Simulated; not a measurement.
Level of theory: DFT PBE, scalar-relativistic, plane waves, PAW. All cells share a 420 eV cutoff and Γ-centred k meshes spaced at most about 0.3 Å⁻¹ (about 0.25 or finer for metals, 2π included). No spin polarisation.

Energies over the elements count from the elements' standard structures at the same level, with no fitted energy shifts.

Temperature and zero-point effects are left out. The comparison covers the computed candidates alone. The reference form of Se is held partly by dispersion forces, which this level lacks.

A search for Zr3PdSe4 gave 6 distinct relaxed structures. Coordination counts Se atoms around Pd and Zr (those within 1.25 times the shortest such distance or 1.15 times the sum of covalent radii, 1.27 where that leaves under three; a plus sign parts nearer from farther groups). Cells relaxed within their symmetry can be saddle points.

**Question.** What is the best candidate for Zr3PdSe4?

**Answer.** The one with Zr and Pd ordered on tungsten carbide sites, space group P-6m2 (No. 187), reached from: a cell proposed by chemical analogy. It has a = 7.163 Å, c = 3.651 Å, 20.3 Å³/atom, no gap on the mesh. Zr has 6 Se at 2.72–2.85 Å; around Pd lie 6 Se at 2.75 Å; Se on a site of symmetry mm2 is surrounded by 4 Zr at 2.72 Å and 2 Pd at 2.75 Å; Se on a site of symmetry -6m2 is surrounded by 6 Zr at 2.85 Å. Its energy over the elements is −1.05 eV/atom. It lies below the elements, which doesn't yet make it stable against other compounds or structures. An observed structure of this formula, if there is one, may be missing.

```
CELL_PARAMETERS angstrom
7.16255 0.00000 0.00000
-3.58128 6.20295 0.00000
0.00000 0.00000 3.65129
ATOMIC_POSITIONS crystal
Zr 0.01929 0.50964 0.00000
Zr 0.49036 0.98071 0.00000
Zr 0.49036 0.50964 0.00000
Pd 0.00000 0.00000 0.00000
Se 0.16631 0.83369 0.50000
Se 0.16631 0.33261 0.50000
Se 0.66667 0.33333 0.50000
Se 0.66739 0.83369 0.50000
```

**Question.** How much higher is the I-43m structure with 18.9 Å³/atom and coordination Zr 8, Pd 4+4 (reached from: NbTl3S4 type (I-43m))?

**Answer.** 104 meV/atom. It has no gap on its mesh.

**Question.** How much higher is the R-3m structure with 18.8 Å³/atom and coordination Zr 8, Pd 8 (reached from: Mn3Ni4Sn type (R-3m))?

**Answer.** 23 meV/atom. Its gap on the mesh is 0.09 eV.
